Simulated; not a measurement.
The calculation used DFT PBE, scalar-relativistic, plane waves, PAW. Settings: cutoff 420 eV, Γ-centred meshes spaced at most about 0.3 Å⁻¹ (2π included), Gaussian smearing. No spin polarisation.

Formation energies are uncorrected and refer to the elements' standard structures at the same level (O₂ as a molecule).

These are static total energies at zero pressure. Only the structures computed here compete, so a lower one can exist. Kohn–Sham gaps at this level usually fall short of measured ones.

A search for Mg2CdO3 gave 6 distinct relaxed structures. Coordination counts O atoms around Cd and Mg (those within 1.25 times the shortest such distance or 1.15 times the sum of covalent radii, 1.27 where that leaves under three). Cells relaxed within their symmetry can be saddle points.

Question: What is the best candidate for Mg2CdO3?

Answer: The one with Mg and Cd ordered on wurtzite sites, space group Cmc2_1 (No. 36), reached from: a cell proposed by chemical analogy. It has a = 10.275 Å, b = 5.911 Å, c = 5.350 Å, 13.5 Å³/atom, a gap of 1.89 eV on the mesh. Mg is surrounded by 4 O at 1.99–2.00 Å; Cd has 4 O at 2.22–2.27 Å; around O on a site of symmetry 1 lie 3 Mg at 1.99–2.00 Å and 1 Cd at 2.22 Å; around O on a site of symmetry m lie 2 Mg at 1.99 Å and 2 Cd at 2.23–2.27 Å. Its energy over the elements is −2.086 eV/atom. It lies below the elements, which doesn't yet make it stable against other compounds or structures. An observed structure of this formula, if there is one, may be missing.

```cif
data_structure
_symmetry_space_group_name_H-M 'P 1'
_symmetry_Int_Tables_number 1
_cell_length_a 5.9271
_cell_length_b 5.9271
_cell_length_c 5.3501
_cell_angle_alpha 90.000
_cell_angle_beta 90.000
_cell_angle_gamma 59.824
_cell_volume 162.48
loop_
_atom_site_label
_atom_site_type_symbol
_atom_site_fract_x
_atom_site_fract_y
_atom_site_fract_z
_atom_site_occupancy
Mg1 Mg 0.83471 0.50616 0.50244 1
Mg2 Mg 0.16528 0.49384 0.00244 1
Mg3 Mg 0.50616 0.83471 0.00244 1
Mg4 Mg 0.49384 0.16528 0.50244 1
Cd1 Cd 0.17559 0.82441 0.49125 1
Cd2 Cd 0.82441 0.17559 0.99125 1
O1 O 0.53096 0.83327 0.37491 1
O2 O 0.16673 0.46904 0.37491 1
O3 O 0.19549 0.80451 0.91585 1
O4 O 0.83327 0.53096 0.87491 1
O5 O 0.46904 0.16673 0.87491 1
O6 O 0.80451 0.19549 0.41585 1
```

Question: How much higher is the P-3m1 structure with 10.9 Å³/atom and coordination Mg 6, Cd 6 (reached from: Mg and Cd ordered on rock salt sites)?

Answer: 8 meV/atom. Its gap on the mesh is 1.95 eV.

Question: How much higher is the C2/m structure with 11.0 Å³/atom and coordination Mg 6, Cd 6 (reached from: a cell proposed by chemical analogy)?

Answer: 22 meV/atom. Its gap on the mesh is 1.89 eV.
